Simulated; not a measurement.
Input file of a DFT run on CsCl with the program:

```yaml
crystal:
  lattice:
    - [0.0, 3.5384217845, 3.5384217845]
    - [3.5384217845, 0.0, 3.5384217845]
    - [3.5384217845, 3.5384217845, 0.0]
  atoms:
    - { symbol: Cs, position: [0.5, 0.5, 0.5] }
    - { symbol: Cl, position: [0.0, 0.0, 0.0] }
basis:
  ecutwfc: 420
  ecutrho_ratio: 4
kpoints:
  mp_grid: { grid: [8, 8, 8] }
hamiltonian:
  xc: pbe
scf:
  occupations: { method: gaussian, width: 0.05 }
output:
  forces: true
  stress: true
  eigenvalues: true
```

Launched as:
```sh
dft run input.yaml --threads 2 --pin off --max-ram 2662MiB --backend cpu --events-out ev --progress --plain --runs-dir out
```

The compound is reported in the structure type of the start.

Q: About how long does the run take on 2 threads of Arm Neoverse V1, on a shared host, and how much memory does it need?

A: About 1.2 s, with a peak of 0.35 GiB.

The output:

```
Pseudopotentials: kind: paw
Pseudopotential: Cs, paw, valence charge 9, recommended cutoff 420 eV (normal), Cs.paw
Pseudopotential: Cl, paw, valence charge 7, recommended cutoff 420 eV (normal), Cl.paw
Crystal: 2 atoms, lattice volume = 88.605 Å³
Basis set: ecut = 420 eV, 1759 PW (Γ), exchange–correlation on 72×72×72 points (8 copies of the dense FFT grid, shifted against one another)
Bands: 12, of which v1, the nominal top of the filled ones, is band 8 counted from 1 (7 counted from 0)
Symmetry: 48 space group operations
Space group: Fm-3m (ITA 225), of the structure as read, at distance tolerance 4.5e-5 Å
k-points: 29 of 512
Initial density: superposition of atomic densities (neutral atoms: chi_scale 0, normalization atom), corrected by the library's trained network
Initial wavefunctions: pseudopotential atomic-orbital guess
Functional: x = pbe(κ = 0.804, μ = 0.21951), c = pbe(β = 0.06672)
```

SCF trace (energy estimate counted from the last row):
```tsv
iteration	ΔE (eV)	density residual (eV)
1	2.0e-04	8.52e-5
2	3.2e-05	1.05e-5
3	9.0e-06	1.96e-6
4	0.000	1.82e-8
5	0.000	1.80e-9
6	0.000	3.13e-11
```

```
SCF 1 converged in 6 iterations: F = -6754.229251 eV  dr2 = 3.13e-11
SCF converged after 6 iterations
Free energy (F): -6754.229251 eV
E sigma→0 (E₀):  -6754.229251 eV
Fermi energy:    3.368279 eV
--- Per-component energies (eV) ---
  E_band       = -82.752493
  E_kinetic    = 303.992830
  E_local      = -546.525473  (includes V_loc(G=0)·N_el)
  E_nonlocal   = 58.512188
  E_hartree    = 184.237221
  E_xc         = -282.366950
  E_vxc        = -249.618967  (∫ρ·V_xc dr)
  E_paw        = -5725.997018  (= ΣΔE_a)
  E_vpaw       = -17.587704  (= ΣTr[D̂ρ^β])
  E_aug_tail   = 0.000089  (compensation charges beyond the density's cutoff)
  E_ewald      = -746.082138
  E_smearing   =  0.000000  (= −TS)
--- Forces (eV/Å), atoms counted from 1 ---
  atom   1  Cs     0.00000000     0.00000000     0.00000000
  atom   2  Cl     0.00000000     0.00000000     0.00000000
--- Stress (GPa, compression-positive) ---
        0.000542       0.000000       0.000000
        0.000000       0.000542       0.000000
        0.000000       0.000000       0.000542
  P = ⅓ Tr σ = 0.0005 GPa (0.005 kbar)
--- Band table (eV; the first three rows and the last of 29) ---
  k-point 0: bands = ["-18.0459", "-10.9074", "-4.7707", "-4.7707", "-4.7707", "0.9374", "0.9374", "0.9374", "5.7879", "7.9604", "7.9604", "7.9604"]
  k-point 1: bands = ["-18.0417", "-10.9146", "-4.7867", "-4.7726", "-4.7726", "0.8344", "0.8888", "0.8888", "6.1071", "7.8774", "8.1233", "8.1233"]
  k-point 2: bands = ["-18.0316", "-10.9321", "-4.8251", "-4.7771", "-4.7771", "0.6150", "0.7757", "0.7757", "6.9125", "7.8355", "8.5833", "8.5833"]
  k-point 28: bands = ["-18.0095", "-10.9249", "-5.0304", "-5.0304", "-4.7985", "0.5874", "0.9169", "0.9169", "7.7873", "7.7873", "8.8919", "10.0174"]
```

In short (PBE): pressure 0.0 GPa, gap on the mesh 4.84 eV.

Kohn–Sham gaps of semilocal functionals lie under measured ones, often by a third or more. These numbers lack spin–orbit coupling.
